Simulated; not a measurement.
# Single run: MgSnO3

Input:

```yaml
crystal:
  lattice:
    - [0.0, -3.121111, 4.553497]
    - [2.576805, -1.761078, -4.553497]
    - [3.336654, 1.761078, 4.553497]
  atoms:
    - { symbol: Mg, position: [0.6383, 0.3617, 0.0851] }
    - { symbol: Mg, position: [0.3617, 0.6383, 0.9149] }
    - { symbol: Sn, position: [0.8488, 0.1512, 0.4536] }
    - { symbol: Sn, position: [0.1512, 0.8488, 0.5464] }
    - { symbol: O, position: [0.04, 0.557, 0.744] }
    - { symbol: O, position: [0.443, 0.227, 0.744] }
    - { symbol: O, position: [0.773, 0.96, 0.744] }
    - { symbol: O, position: [0.96, 0.443, 0.256] }
    - { symbol: O, position: [0.557, 0.773, 0.256] }
    - { symbol: O, position: [0.227, 0.04, 0.256] }
  symmetry: { tolerance: 0.0003 }
kpoints:
  mp_grid: { grid: [4, 4, 4], shift: [0, 0, 0] }
magnetization:
  spin_polarized: false
scf:
  occupations: { method: fermi_dirac }
  mixing: { algorithm: broyden, beta: 0.1 }
hamiltonian:
  pseudopotentials: { kind: paw }
  xc: pbe
basis:
  ecutwfc: 420
output:
  forces: true
  stress: true
  eigenvalues: true
accuracy: medium
```

Run with:

```bash
dft run input.yaml --threads 1 --pin off --max-ram 2560MiB --backend cpu --events-out ev --progress --plain --runs-dir out
```

Origin of the cell: a known structure type with other elements, at an estimated volume, so it need not be a known compound.

The smearing width isn't typed, so it takes its default of 0.1 eV.

Output (shortened):

```
SCF iter   1: F=—  HF=-19305.706003 eV  Δρ=1.36e-3  dr2=1.72e-3  defer=12
SCF iter   2: F=—  HF=-19305.707163 eV  Δρ=1.16e-3  dr2=1.06e-3  defer=17  κ⁻¹=1.0e0(r=1)
SCF iter   3: F=—  HF=-19305.707768 eV  Δρ=5.84e-4  dr2=2.00e-4  defer=11  κ⁻¹=3.1e-2(r=2)
SCF iter   4: F=—  HF=-19305.707995 eV  Δρ=4.61e-4  dr2=1.22e-4  defer=11  κ⁻¹=1.6e-3(r=3)
SCF iter   5: F=—  HF=-19305.708352 eV  Δρ=7.92e-5  dr2=4.77e-6  defer=11  κ⁻¹=9.6e-6(r=4)
SCF iter   6: F=—  HF=-19305.708360 eV  Δρ=6.75e-5  dr2=3.37e-6  defer=11  κ⁻¹=8.9e-6(r=5)
SCF iter   7: F=—  HF=-19305.708365 eV  Δρ=1.96e-5  dr2=2.09e-7  defer=11  κ⁻¹=1.4e-6(r=6)
SCF iter   8: F=—  HF=-19305.708365 eV  Δρ=1.86e-5  dr2=1.77e-7  κ⁻¹=1.1e-6(r=7)
SCF iter   9: F=-19305.708365 eV  HF=-19305.708365 eV  Δρ=3.87e-6  dr2=8.90e-9
SCF 1 converged in 9 iterations: F = -19305.708365 eV  dr2 = 8.90e-9
SCF converged after 9 iterations
Stability not checked: this state was not tested for a lower state beside it, because the mixer in use, unlike msr1, does not test its closes by its own steps (another_mixer; see scf.mixing.algorithm and scf.lower_state_search)
Free energy (F): -19305.708365 eV
Harris-Foulkes:  -19305.708365 eV  (|F-HF|=5.11e-9)
Internal energy: -19305.708343 eV  (E = F + TS)
E sigma→0 (E₀):  -19305.708354 eV
Entropy (-TS):   -0.000023 eV (-0.002 meV/atom)
Fermi energy:    7.419504 eV
--- Per-component energies (eV) ---
  E_band       = -897.480210
  E_kinetic    = 1570.545026
  E_local      = -6825.930782  (includes V_loc(G=0)·N_el)
  E_nonlocal   = 417.417363
  E_hartree    = 2888.909256
  E_xc         = -1258.977288
  E_vxc        = -824.548314  (∫ρ·V_xc dr)
  E_paw        = -9825.691760  (= ΣΔE_a)
  E_vpaw       = -1012.798601  (= ΣTr[D̂ρ^β])
  E_aug_tail   = 0.014529  (compensation charges beyond the density's cutoff)
  E_ewald      = -6271.994685
  E_smearing   = -0.000023  (= −TS)
  Σ components = -19305.708365   (vs F -19305.708365, Δ=0.00e0)
--- Forces (eV/Å), atoms counted from 1 ---
  atom   1  Mg    -0.148429    -0.078340    -0.053697
  atom   2  Mg     0.148429     0.078340     0.053697
  atom   3  Sn     0.078255     0.041303     0.028310
  atom   4  Sn    -0.078255    -0.041303    -0.028310
  atom   5  O     -0.187115    -0.142532     0.288640
  atom   6  O      0.074233    -0.277374    -0.237053
  atom   7  O     -0.223254     0.242493    -0.173191
  atom   8  O      0.187115     0.142532    -0.288640
  atom   9  O     -0.074233     0.277374     0.237053
  atom  10  O      0.223254    -0.242493     0.173191
  max |Σ_I F_I| component: 8.33e-17 eV/Å
--- Stress (GPa, compression-positive) ---
      -11.701832       0.307337       0.210658
        0.307337     -12.121921       0.111185
        0.210658       0.111185     -12.207923
  P = ⅓ Tr σ = -12.0106 GPa (-120.106 kbar)
```

Time: 5.7 s of wall time on 1 CPU thread(s) of a shared host, from the program's own first density.
